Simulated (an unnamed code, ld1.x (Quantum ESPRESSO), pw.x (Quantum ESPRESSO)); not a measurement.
From atom to crystal: TM potential for Be (Z = 4)

Be, norm-conserving Troullier–Martins (Kleinman–Bylander form), made with ld1.x (Quantum ESPRESSO) 7.5 (PBE, scalar-relativistic). Core [He], reference 2s2 2p0. Waves: 2p (bound, empty): rc 4.20 bohr; 3d channel at 0.35 Ry: rc 4.60 bohr; 2s (bound): rc 2.20 bohr. Local part: the s channel. Core correction: Bessel-smoothed model core inside 1.85 bohr.

Atomic tests: cutoffs needed: 8 Ry and 21 Ry (the cutoffs (Ry, on a coarse ladder) from which the occupation-weighted sum of valence levels, in a spherical-Bessel basis at the reference potential, stays within 10 and 1 mRy of its value at 400 Ry); ghost test: no extra level below or beside the all-electron valence levels (p, d, s, f tested) (spherical-Bessel basis up to 400 Ry, 20 bohr box); largest excitation error: -207 meV (all-electron minus pseudo) for 2s0 2p1, out of 5 test configurations.

Crystal test: diamond Be in pw.x 7.5, no spin, 9³ k-points, Fermi–Dirac smearing 0.01 Ry, cutoffs 50/200 Ry. The reference is all-electron LAPW (unnamed code) with the same functional, mesh and smearing; V0 and B0 come from Birch–Murnaghan fits to the pressures at five volumes. Errors are pseudo minus all-electron; Δ is the rms difference of the E(V) curves that follow from these fits, minima aligned, over ±6 % about the mean V0. Mesh and smearing are coarse, so the numbers serve the comparison and aren't converged zero-temperature values; the lattice is a test structure that the element need not adopt.

| V (Å³/atom) | P all-electron (GPa) | P pseudo (GPa) |
| --- | --- | --- |
| 14.006 | 2.32 | -5.02 |
| 14.374 | 1.04 | -5.89 |
| 14.743 | -0.10 | -6.64 |
| 15.112 | -1.12 | -7.30 |
| 15.480 | -2.04 | -7.87 |

All-electron: a0 = 4.900 Å (V0 = 14.71 Å³/atom), B0 = 43.6 GPa.

Pseudopotential: mean pressure error (GPa): -6.57. The pressure does not cross zero within the volumes sampled, so no fit is given. The largest radius (4.60 bohr) exceeds half the bond length (2.01 bohr), so the spheres overlap, which is one possible source of error among others. This is a poor potential for the solid.

Task: At the middle volume, how do free energy and pressure move when the wave cutoff is lowered (ecutrho kept at four times it)?

Result:

```tsv
cutoff (Ry)	shift of F (meV/atom)	shift of P (GPa)
22	+6.2	-0.16
30	+0.7	-0.04
40	+0.3	+0.00
```

The run at the middle volume (35 k-points, 6 iterations) took about 2.3 s on one core of a shared host (AMD EPYC 9R45, 192 threads, 1484 GiB, load 17).
